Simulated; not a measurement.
Two states of TiPdO₃

```xyz
10
Lattice="5.2168 0.0000 0.0000 -2.6084 4.5179 0.0000 -2.6084 1.5060 4.3180" Properties=species:S:1:pos:R:3 pbc="T T T"
Pd    0.0000    0.0000    0.0000
Pd    0.0000    3.0119    2.1590
Ti   -2.6084    4.5179    2.8563
Ti    2.6084    1.5060    0.6974
O    -0.3313    1.5900    3.6910
O     1.3971    3.4360    3.6910
O    -1.0658    4.0098    3.6910
O     1.0658    0.9979    1.5320
O    -2.2772    3.0960    1.5320
O     1.2114    4.9420    1.5320
```

Level: PBE, with on-site exact exchange 0.25 on Pd d, on-site exact exchange 0.19 on Ti d (all-electron-ortho-atomic projectors); 420 eV; 4×4×4 Γ-centred mesh; fermi-dirac occupations (width 0.1 eV); the program, fixed geometry.

State A: Pd1 up, Pd2 up (collinear spin). State B: Pd1 up, Pd2 down (collinear spin).

Problem. Which state is lower, and how do they differ?

Solution. State A is lower by 1.7 meV an atom at zero smearing.

| state | free energy (meV/atom) | largest moment in a small sphere (μB) | net moment (μB/cell) | gap on mesh (eV) | pressure (GPa) | largest force (eV/Å) |
| --- | --- | --- | --- | --- | --- | --- |
| A | 0.0 | 1.25 | 4.00 | 1.34 | 35.5 | 1.41 |
| B | 1.7 | 1.23 | 0.00 | 1.58 | 35.5 | 1.42 |

Origin: a known structure type with other elements, at an estimated volume, so it need not be a known compound. Caveats: atoms or cell far from equilibrium.

Time and hardware: of two timed runs behind this (inputs of 10 atoms), the shorter took 48 s of wall time and the longer 49 s, on 2 threads (processor not recorded). The program was a development build.
